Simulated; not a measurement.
**Relaxation of AuSb₂ (CdI2-type structure), step by step**

Computed with an electronic-structure code (plane waves, PAW, 420 eV cutoff): PBE, scalar-relativistic, no spin polarisation, 10×10×6 k-mesh, Gaussian smearing of 0.05 eV. The datasets are the program's generated set soft_2.

This is a trial structure; measured cells of the compound in the Crystallography Open Database are in space groups Pa-3, Fm-3m.

```yaml
crystal:
  lattice:
    - [3.6443333598, 0.0, 0.0]
    - [-1.8221666799, 3.1560852694, 0.0]
    - [0.0, 0.0, 5.8790660804]
  atoms:
    - { symbol: Au, position: [0.0, 0.0, 0.0] }
    - { symbol: Sb, position: [0.3333333333, 0.6666666667, 0.252] }
    - { symbol: Sb, position: [0.6666666667, 0.3333333333, 0.748] }
basis:
  ecutwfc: 420
  ecutrho_ratio: 4
kpoints:
  mp_grid: { grid: [10, 10, 6] }
hamiltonian:
  xc: pbe
scf:
  occupations: { method: gaussian, width: 0.05 }
output:
  forces: true
  stress: true
  eigenvalues: true
relax:
  f_tol: 0.01
  max_steps: 60
  cell: { stress_tol: 0.04 }
```

Launched as:
```sh
dft run input.yaml --threads 2 --pin off --max-ram 2662MiB --backend cpu --events-out ev --progress --plain --runs-dir out
```

Positions (Å) and forces (eV/Å) at the first step:

```xyz
3
Lattice="3.644 0.000 0.000 -1.822 3.156 0.000 0.000 0.000 5.879" Properties=species:S:1:pos:R:3:forces:R:3 pbc="T T T"
Au    0.000    0.000    0.000    0.000    0.000    0.000
Sb    0.000    2.104    1.482    0.000    0.000    3.021
Sb    1.822    1.052    4.398    0.000    0.000   -3.021
```

Where does the relaxation end?

After 11 further evaluations the energy is 546.5 meV/atom lower and the largest force component 0.004 eV/Å; space group P-3m1.
```xyz
3
Lattice="4.168 0.000 0.000 -2.084 3.610 0.000 0.000 0.000 5.088" Properties=species:S:1:pos:R:3 pbc="T T T"
Au    0.000    0.000    0.000
Sb    0.000    2.407    1.512
Sb    2.084    1.203    3.576
```

The course:

| step | E − E(end) (meV/atom) | largest force component (eV/Å) | P (GPa) | a (Å) | b (Å) | c (Å) | accepted |
| --- | --- | --- | --- | --- | --- | --- | --- |
| 1 | 546.46 | 3.021 | 28.64 | 3.644 | 3.644 | 5.879 | yes |
| 2 | 111.79 | 0.609 | 3.93 | 3.822 | 3.822 | 6.019 | yes |
| 3 | 54.00 | 0.251 | 2.57 | 3.881 | 3.881 | 5.732 | yes |
| 4 | 19.17 | 0.073 | 0.25 | 4.023 | 4.023 | 5.445 | yes |
| 5 | 7.26 | 0.012 | 0.67 | 4.108 | 4.108 | 5.158 | yes |
| 6 | 7.05 | 0.000 | -0.42 | 4.144 | 4.144 | 5.134 | yes |
| 7 | 6.74 | 0.003 | -0.03 | 4.129 | 4.129 | 5.147 | yes |
| 8 | 0.95 | 0.002 | 0.43 | 4.129 | 4.129 | 5.147 | yes |
| 9 | 0.16 | 0.009 | 0.15 | 4.154 | 4.154 | 5.108 | yes |
| 10 | 0.06 | 0.007 | 0.01 | 4.164 | 4.164 | 5.094 | yes |
| 11 | 0.05 | 0.004 | -0.03 | 4.168 | 4.168 | 5.088 | yes |
| 12 | 0.00 | 0.004 | -0.03 | 4.168 | 4.168 | 5.088 | yes |

Late in the path the plane-wave basis is renewed for the changed cell, which shifts energy and pressure at the same geometry (Pulay error), so rows before the renewal hold an offset.

Step 5 in full:

```xyz
3
Lattice="4.108 0.000 0.000 -2.054 3.557 0.000 0.000 0.000 5.158" Properties=species:S:1:pos:R:3:forces:R:3 pbc="T T T"
Au    0.000    0.000    0.000    0.000    0.000    0.000
Sb    0.000    2.372    1.563    0.000    0.000   -0.012
Sb    2.054    1.186    3.595    0.000    0.000    0.012
```

It ran for 44 s on 2 threads of Arm Neoverse V2 (shared host), peak memory 0.45 GiB.

Scalar-relativistic only: spin–orbit splittings of the heavy atoms' levels are missing. The cell is a metal with an odd number of electrons, and spin polarisation wasn't tried.
